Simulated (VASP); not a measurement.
# SnTe: G0W0 on PBE, by tags set and frequency points

SnTe, F-43m (no. 216), 2 atoms in the cell. PBE, GW; PAW potentials Te_GW, Sn_d_GW (PBE set).

| Tags set | Frequency points | Quasiparticle gap on the mesh (eV) | Gap of the starting point on the mesh (eV) | Quasiparticle gap at the zone centre (eV) | Starting gap at the zone centre (eV) | Correction of the gap between the band edges on the mesh (eV) |
|---|---|---|---|---|---|---|
| NOMEGA = 48, OMEGAMAX left out | 48 | 1.22 | 0.82 | 3.53 | 2.97 | 0.40 |
| NOMEGA = 48, OMEGAMAX = 30 | 48 | 1.30 | 0.82 | 3.65 | 2.97 | 0.48 |
| NOMEGA = 96, OMEGAMAX left out | 96 | 1.19 | 0.82 | 3.49 | 2.97 | 0.37 |
| NOMEGA = 96, OMEGAMAX = 30 | 96 | 1.21 | 0.82 | 3.52 | 2.97 | 0.39 |
| NOMEGA = 96, OMEGAMAX = 20 | 96 | 1.19 | 0.82 | 3.49 | 2.97 | 0.37 |
| NOMEGA = 96, OMEGAMAX = 60 | 96 | 1.30 | 0.82 | 3.64 | 2.97 | 0.48 |
| NOMEGA = 200, OMEGAMAX left out | 200 | 1.19 | 0.82 | 3.47 | 2.97 | 0.36 |
| NOMEGA = 200, OMEGAMAX = 30 | 200 | 1.18 | 0.82 | 3.48 | 2.97 | 0.36 |

Limits: spin-orbit coupling is left out, which can change the gap by several tenths of an eV or more with Te and Sn; the gaps are those between levels on the mesh, so a band edge that lies off it isn't seen; an odd mesh misses the points of the zone boundary, where band edges often lie.

## Input of the first row

INCAR.step1:
```
ALGO = Normal
EDIFF = 1E-8
ENCUT = 300
GGA = PE
ISMEAR = 0
KPAR = 4
LASPH = T
LCHARG = F
LREAL = F
LWAVE = T
NELM = 150
PREC = Accurate
SIGMA = 0.05
```

INCAR.step2, as INCAR.step1 but for:
```
- ALGO = Normal
- NELM = 150
+ ALGO = Exact
+ ISTART = 1
+ LOPTICS = T
+ NBANDS = 220
+ NELM = 1
```

INCAR.step3:
```
ALGO = EVGW0
ENCUT = 300
ENCUTGW = 100
GGA = PE
ISMEAR = 0
ISTART = 1
KPAR = 4
LASPH = T
LCHARG = F
LREAL = F
LWAVE = F
NBANDS = 220
NBANDSGW = 14
NELMGW = 1
NOMEGA = 48
PREC = Accurate
PRECFOCK = Fast
SIGMA = 0.05
```

KPOINTS:
```
k-points
0
Gamma
  3 3 3
```

POSCAR:
```
SnTe
1.0
    0.0000000000      3.6111460000      3.6111460000
    3.6111460000      0.0000000000      3.6111460000
    3.6111460000      3.6111460000      0.0000000000
Te Sn
1 1
Direct
    0.2500000000      0.2500000000      0.2500000000
    0.0000000000      0.0000000000      0.0000000000
```

Commands (each step's output is kept before the next begins):
```
cat potpaw_PBE.64/Te_GW/POTCAR potpaw_PBE.64/Sn_d_GW/POTCAR > POTCAR
cp INCAR.step1 INCAR
mpirun -np 4 vasp_std > vasp.out
cp INCAR.step2 INCAR
mpirun -np 4 vasp_std > vasp.out
cp INCAR.step3 INCAR
mpirun -np 4 vasp_std > vasp.out
```

Changes of the last row against the first:
```
(step 3)
- NOMEGA = 48
+ NOMEGA = 200
+ OMEGAMAX = 30
```

VASP 6.6.1 took 27 s on 4 cores (Intel Xeon Platinum 8488C (Sapphire Rapids)), a shared host.
